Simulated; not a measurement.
## Two runs on In

The structure comes from a relaxation in the same program, started in the diamond type. Whether it is a known phase or the ground state wasn't checked. The listed cell was then made from it by scaling, straining or moving an atom.

First run: DFT, PBE, all-electron PAW with datasets made for the crystal, scalar-relativistic.

Command: `dft run input.yaml --threads 1 --pin off --max-ram 2048MiB --backend cpu --events-out ev --progress --plain --runs-dir out` The run took 4.5 s on 1 thread of Arm Neoverse V1, with other jobs on the host.

```yaml
crystal:
  lattice:
    - [0.0, 3.296669589, 3.296669589]
    - [3.296669589, 0.0, 3.296669589]
    - [3.296669589, 3.296669589, 0.0]
  atoms:
    - { symbol: In, position: [0.0, 0.0, 0.0] }
    - { symbol: In, position: [0.25, 0.25, 0.25] }
kpoints:
  mp_grid: { grid: [9, 9, 9] }
scf:
  occupations: { method: fermi_dirac, width: 0.05 }
hamiltonian:
  xc: pbe
  pseudopotentials: { kind: all_electron, datasets: crystal }
output:
  forces: true
  stress: true
  eigenvalues: true
  efg: { contact_densities: true }
```

Result: converged; pressure 1.61 GPa; no gap on the k mesh; 9 SCF iterations.

No spin–orbit coupling, which matters for the heavy atoms here.

The input is then changed:

```diff
@@ -8,10 +8,11 @@
     - { symbol: In, position: [0.25, 0.25, 0.25] }
 kpoints:
-  mp_grid: { grid: [9, 9, 9] }
+  mp_grid: { grid: [3, 3, 3] }
 scf:
-  occupations: { method: fermi_dirac, width: 0.05 }
+  occupations: { method: tetrahedron_uncorrected }
 hamiltonian:
   xc: pbe
   pseudopotentials: { kind: all_electron, datasets: crystal }
+  dispersion: d3bjatm
 output:
   forces: true
```

Problem. What does the second run give?

Solution. It converged; pressure 1.54 GPa; no gap on the k mesh; 9 SCF iterations.
